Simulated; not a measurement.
**Tl, single run**

Run with:

```bash
dft run input.yaml --threads 1 --pin off --max-ram 2560MiB --backend cpu --events-out ev --progress --plain --runs-dir out
```

input.yaml:

```yaml
crystal:
  lattice:
    - [1.879953, 3.25617, 0.0]
    - [-1.879953, 3.25617, 0.0]
    - [0.0, 0.0, 5.903824]
  atoms:
    - { symbol: Tl, position: [0.33333, 0.33334, 0.25] }
    - { symbol: Tl, position: [0.66666, 0.66667, 0.75] }
  symmetry: { tolerance: 0.0003 }
kpoints:
  mp_grid: { grid: [0, 6, 3], shift: [0, 0, 0] }
magnetization:
  spin_polarized: false
scf:
  occupations: { method: tetrahedron }
  max_iter: 100
hamiltonian:
  pseudopotentials: { kind: paw }
  xc: r2scan
basis:
  ecutwfc: 500
output:
  forces: true
  stress: true
  eigenvalues: true
```

Origin of the cell: a known structure type with other elements, at an estimated volume, so it need not be a known compound.

Output:

```
Error: invalid value for `kpoints.mp_grid.grid`: each dimension must be in 1..=255
```

Problem. What went wrong?

Solution. It holds a mesh with a zero: `kpoints.mp_grid.grid` typed as [0, 6, 3]. The program refused the input.

The run behind this (2 atoms in its input) lasted 0.15 s of wall time on one thread of Arm Neoverse V1, with a peak memory of 0.08 GiB. The host was shared, so the time is rough. The program was a development build.
